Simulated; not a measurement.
# CeS2 (fluorite): exact exchange against the cheap answer

One table from this session's results is given with a row withheld; the runs are named, their logs left out.

Program: an electronic-structure code. Level of theory: DFT at several levels, plane waves, PAW. These are calculated values, not measurements.

3 further runs of the same task are left out: 3 set aside as unsound or not needed.

**The structure to begin with**

It takes space group Fm-3m (No. 225, cubic). Conventional cell: a = 6.568 Å, b = 6.568 Å, c = 6.568 Å, α = 90.00°, β = 90.00°, γ = 90.00°. Ce (site symmetry m-3m) is surrounded by 8 S at 2.84 Å. S (site symmetry -43m) has 4 Ce at 2.84 Å as nearest neighbours.

Coordinates:

```
Ce S
1.0
     0.00000    3.28385    3.28385
     3.28385    0.00000    3.28385
     3.28385    3.28385    0.00000
Ce S
1 2
Direct
  0.00000 0.00000 0.00000
  0.25000 0.25000 0.25000
  0.75000 0.75000 0.75000
```

This cell comes from an earlier session at PBE: 23.608 Å³/atom at -0.01 GPa, on a 6×6×6 mesh, gap on the mesh 0.93 eV.

All runs below keep this geometry.

Levels to run, all on a 4×4×4 mesh: PBE; PBE0 form (fraction 1/ε∞); PBE0; HSE06; PBE0 form (fraction 0.05). Hardware: 4 threads of Arm Neoverse N1, shared host.

Set-up of the first run:

Contents of input.yaml:

```yaml
crystal:
  lattice:
    - [0.0, 3.283846691, 3.283846691]
    - [3.283846691, 0.0, 3.283846691]
    - [3.283846691, 3.283846691, 0.0]
  atoms:
    - { symbol: Ce, position: [0.0, 0.0, 0.0] }
    - { symbol: S, position: [0.25, 0.25, 0.25] }
    - { symbol: S, position: [0.75, 0.75, 0.75] }
basis:
  ecutwfc: 420
  ecutrho_ratio: 4
kpoints:
  mp_grid: { grid: [4, 4, 4] }
hamiltonian:
  xc: pbe
scf:
  occupations: { method: gaussian, width: 0.05 }
output:
  forces: true
  stress: true
  eigenvalues: true
  populations: true
  hubbard: { sites: [{ species: Ce, l: f }] }
  write_density: true
  write_potential: true
  elf: true
  volumetric_format: npy
```

The run is started by

```console
dft run input.yaml --threads 4 --pin off --max-ram 6144MiB --backend cpu --events-out ev --progress --plain --runs-dir out
```

Steps of the session up to this table: PBE; PBE0 form (fraction 1/ε∞); PBE0; HSE06; PBE0 form (fraction 0.05).

One of the session's tables, all rows but one given; the rest of the session is left out.

| level | gap on the mesh (eV) | pressure (GPa) |
| --- | --- | --- |
| PBE | 0.85 | 0.0 |
| PBE0 form (fraction 1/ε∞) | 1.22 | -0.8 |
| PBE0 | 2.38 | -2.7 |
| HSE06 | ? | ? |
| PBE0 form (fraction 0.05) | 1.14 | -0.6 |

**Question.** Estimate the row for HSE06.

**Answer.** gap on the mesh (eV): 1.67; pressure (GPa): -2.7. In the column «gap on the mesh (eV)» it lies between PBE0 form (fraction 1/ε∞) (1.22) and PBE0 (2.38).

Against 0.85 eV at PBE, the runs with exact exchange give 1.14 (PBE0 form (fraction 0.05)) to 2.38 eV (PBE0). Gaps are over this coarse mesh alone, and total energies of different levels can't be compared. The program warned that the SCF threshold is loose for the stress of this hybrid run.

Limits of these values: Warnings in the runs' records: stress scf threshold loose, stress exchange threshold loose.

Timing: 6 timed runs behind this (inputs of 3 atoms) took 1.2 to 29 s of wall time each (median 17 s), on 4 threads of Arm Neoverse N1. Of these: PBE single point (2 runs), 1.2 s each; HSE06 single point, 19 s; PBE0 single point, 19 s. The times give a sense of scale, and aren't a controlled comparison. The machines were shared with other jobs. The program was a development build.
